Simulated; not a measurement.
## Polymorphs and borrowed structures of BaAg2Te2

BaAg2Te2 was placed in 3 structures, borrowed from other compounds or built from prototypes, and relaxed with PBEsol and then r2SCAN+rVV10 in a PAW code, symmetry kept. Energies are static, from a final single point; gaps are the least over its mesh and special points. No spin polarisation and no zero-point or thermal terms; whether a cell exists isn't addressed.

```
                 start   ends in  volume (Å³/atom)  energy, r2SCAN+rVV10 (meV/atom)  gap, r2SCAN+rVV10 (eV)     shaken (PBEsol)
CaGa2P2 type (No. 194)  P6_3/mmc             32.31                              105                    0.87          not tested
CaBe2N2 type (No. 140)    I4/mcm             32.39                              210                    0.44          not tested
BaCu2S2 type (No. 139)    I4/mmm             28.78                                0                    1.15  returns (10 atoms)
```
Energies count from the lowest cell; the last column tells what a randomly displaced small cell does when relaxed without symmetry, which tests only the distortions that fit it.

Of the symmetric cells the lowest is the one started from BaCu2S2 type (No. 139), which ends in I4/mmm (No. 139), 105 meV an atom below the next (CaGa2P2 type (No. 194)). Other structures, not tried here, could lie lower.

The cells in order of energy (the first three):
- BaCu2S2 type (No. 139): I4/mmm, 28.78 Å³ an atom. Around Ba lie 8 Te at 3.62 Å; around Ag lie 4 Te at 2.89 Å; around Te lie 4 Ag at 2.89 Å and 4 Ba at 3.62 Å.
- CaGa2P2 type (No. 194): P6_3/mmc, 32.31 Å³ an atom. Ba has 6 Te at 3.47 Å; Ag has 3 Te at 2.78 Å; Te has 3 Ag at 2.78 Å and 3 Ba at 3.47 Å.
- CaBe2N2 type (No. 140): I4/mcm, 32.39 Å³ an atom. Ba is surrounded by 8 Te at 3.84 Å and 2 Ba at 4.03 Å; Ag is surrounded by 3 Te at 2.62–2.72 Å and 1 Ag at 2.73 Å; Te is surrounded by 3 Ag at 2.62–2.72 Å and 4 Ba at 3.84 Å.

The lowest symmetric cell:
```
CELL_PARAMETERS angstrom
-2.18885 2.18885 7.50910
2.18885 -2.18885 7.50910
2.18885 2.18885 -7.50910
ATOMIC_POSITIONS crystal
Ba 0.00000 0.00000 0.00000
Ag 0.75000 0.25000 0.50000
Ag 0.25000 0.75000 0.50000
Te 0.62453 0.62453 0.00000
Te 0.37547 0.37547 0.00000
```

Spin-orbit coupling is left out, which matters wherever the heavy atoms make up the band edges.

Wall times with 5 to 10 atoms in the input: r2SCAN+rVV10 single point (3 runs), 43 to 76 s each; PBEsol relaxation (4 runs), 38 s to 3.6 min each; r2SCAN+rVV10 relaxation (3 runs), 97 s to 2.5 min each. They ran on 2 to 4 threads of Arm Neoverse V1 or Intel Xeon Platinum 8259CL (Skylake/Cascade Lake). Launch command of the longest: `dft run input.yaml --threads 2 --pin off --max-ram 2211MiB --backend cpu --events-out ev --progress --plain --runs-dir out`. Each time covers all that its run computed. The hosts were shared with other jobs. The program was a development build.
